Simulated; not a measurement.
All numbers below come from an electronic-structure code, DFT PBE, scalar-relativistic, plane waves, PAW. Settings: cutoff 420 eV, Γ-centred meshes spaced at most about 0.3 Å⁻¹ (2π included), Gaussian smearing. No spin polarisation.

All energies are static (0 K, no zero-point motion).

Question: Order these relaxed structures of Mg3Cd2S5 by energy, lowest first, with the energy over the lowest of them.
A.

```
CELL_PARAMETERS angstrom
-2.04999 2.04999 14.40683
2.04999 -2.04999 14.40683
2.04999 2.04999 -14.40683
ATOMIC_POSITIONS crystal
Mg 0.70182 0.70182 0.00000
Mg 0.29818 0.29818 0.00000
Mg 0.50000 0.50000 0.00000
Cd 0.89907 0.89907 0.00000
Cd 0.10093 0.10093 0.00000
S 0.34590 0.84590 0.50000
S 0.95226 0.45226 0.50000
S 0.54774 0.04774 0.50000
S 0.15410 0.65410 0.50000
S 0.75000 0.25000 0.50000
```

B.

```
CELL_PARAMETERS angstrom
-1.89033 1.89033 13.39423
1.89033 -1.89033 13.39423
1.89033 1.89033 -13.39423
ATOMIC_POSITIONS crystal
Mg 0.59675 0.59675 0.00000
Mg 0.40325 0.40325 0.00000
Mg 0.00000 0.00000 0.00000
Cd 0.19839 0.19839 0.00000
Cd 0.80161 0.80161 0.00000
S 0.69661 0.69661 0.00000
S 0.30339 0.30339 0.00000
S 0.90378 0.90378 0.00000
S 0.50000 0.50000 0.00000
S 0.09622 0.09622 0.00000
```

Answer: A (0 meV/atom), B (61 meV/atom). Forms: A I-4m2; B I4/mmm. Counting S atoms around Cd and Mg (those within 1.25 times the shortest such distance or 1.15 times the sum of covalent radii, 1.27 where that leaves under three): A has Mg 4, Cd 4; B has Mg 6, Cd 6. Both come from invented guesses. Shaken at random and relaxed again, A came back. Shaken at random and relaxed again, B came back.

Cells without such a test can be saddle points. Some structure types and database cells were kept out of the candidates from the start, so a known form may be missing.
